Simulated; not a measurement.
Input deck for the program, then the block of the output on the nuclei.

The cell is an entry of the Crystallography Open Database (COD), ions relaxed with PBE at fixed cell.

```yaml
crystal:
  lattice:
    - [-4.67645, 4.67645, 4.67645]
    - [4.67645, -4.67645, 4.67645]
    - [4.67645, 4.67645, -4.67645]
  atoms:
    - { symbol: Sn, position: [0.5, 0.75, 0.25] }
    - { symbol: Sn, position: [0.75, 0.5, 0.25] }
    - { symbol: Sn, position: [0.5, 0.25, 0.75] }
    - { symbol: Sn, position: [0.25, 0.5, 0.75] }
    - { symbol: Sn, position: [0.25, 0.75, 0.5] }
    - { symbol: Sn, position: [0.75, 0.25, 0.5] }
    - { symbol: Sn, position: [0.3302769829, 0.3302769829, 0.3302769829] }
    - { symbol: Sn, position: [0.3302769829, 0.0, 0.0] }
    - { symbol: Sn, position: [0.0, 0.0, 0.6697230171] }
    - { symbol: Sn, position: [0.0, 0.3302769829, 0.0] }
    - { symbol: Sn, position: [0.6697230171, 0.0, 0.0] }
    - { symbol: Sn, position: [0.6697230171, 0.6697230171, 0.6697230171] }
    - { symbol: Sn, position: [0.0, 0.6697230171, 0.0] }
    - { symbol: Sn, position: [0.0, 0.0, 0.3302769829] }
    - { symbol: Ir, position: [0.0, 0.3425116229, 0.3425116229] }
    - { symbol: Ir, position: [0.3425116229, 0.0, 0.3425116229] }
    - { symbol: Ir, position: [0.0, 0.6574883771, 0.6574883771] }
    - { symbol: Ir, position: [0.6574883771, 0.0, 0.6574883771] }
    - { symbol: Ir, position: [0.3425116229, 0.3425116229, 0.0] }
    - { symbol: Ir, position: [0.6574883771, 0.6574883771, 0.0] }
kpoints:
  mp_grid: { grid: [5, 5, 5] }
scf:
  occupations: { method: fermi_dirac, width: 0.05 }
hamiltonian:
  xc: r2scan
  pseudopotentials: { kind: paw }
output:
  forces: true
  stress: true
  populations: true
  efg:
    quadrupole_moments_barn: { Sn: -0.132, Ir: 0.751 }
    contact_densities: true
  write_density: true
  write_potential: true
  elf: true
  volumetric_format: npy
```

The quadrupole moment typed for Sn is that of the 23.9 keV Mössbauer state of ¹¹⁹Sn; the ground state has I = 1/2 and no quadrupole moment.

```sh
dft run input.yaml --threads 1 --pin off --max-ram 3072MiB --backend cpu --events-out ev --progress --plain --runs-dir out
```

Of the output, the block on the nuclei alone is shown; the set-up, the SCF iterations, energies, forces and stress are cut. One atom of each set with nearly equal values is shown.

```
--- PAW observables at the nuclei: V_zz in 10²¹ V/m², potentials from the cell's mean, atoms counted from 1 ---
  atom   1  Sn V_zz =   -10.268693   η = 0.0000   by run symmetry: allowed   C_q = +32.7751 MHz
            electrostatic potential = -8180.767592 V   contact ρ = 1235576.466160 e/Å³
  atom   7  Sn V_zz =    +0.518135   η = 0.0000   by run symmetry: allowed   C_q = -1.6538 MHz
            electrostatic potential = -8180.942353 V   contact ρ = 1235569.162301 e/Å³
  atom  15  Ir V_zz =    +0.556729   η = 0.0000   by run symmetry: allowed   C_q = +10.1097 MHz
            electrostatic potential = -15786.723006 V   contact ρ = 11161070.657533 e/Å³
```

Hardware: 1 thread of Intel Xeon Platinum 8488C (Sapphire Rapids) (x86_64; 48 cores open to the job, memory cap 3.0 GiB, no GPU), a shared host with a load of 1.1 a core. Wall time 4.1 min, CPU time 3 min, peak memory 2 GiB.

The run finds no gap above 0.1 eV (a metal, or nearly one), so the gradients can move by 10 % or more with the k-mesh. Spin–orbit coupling is left out, which by the program's warning shifts gradients at and beside heavy atoms such as Ir by some per cent, and by up to a factor of two. With these PAW files V_zz is typically within 2 to 3 % of all-electron values, but misses above 10 % occur on Sn.
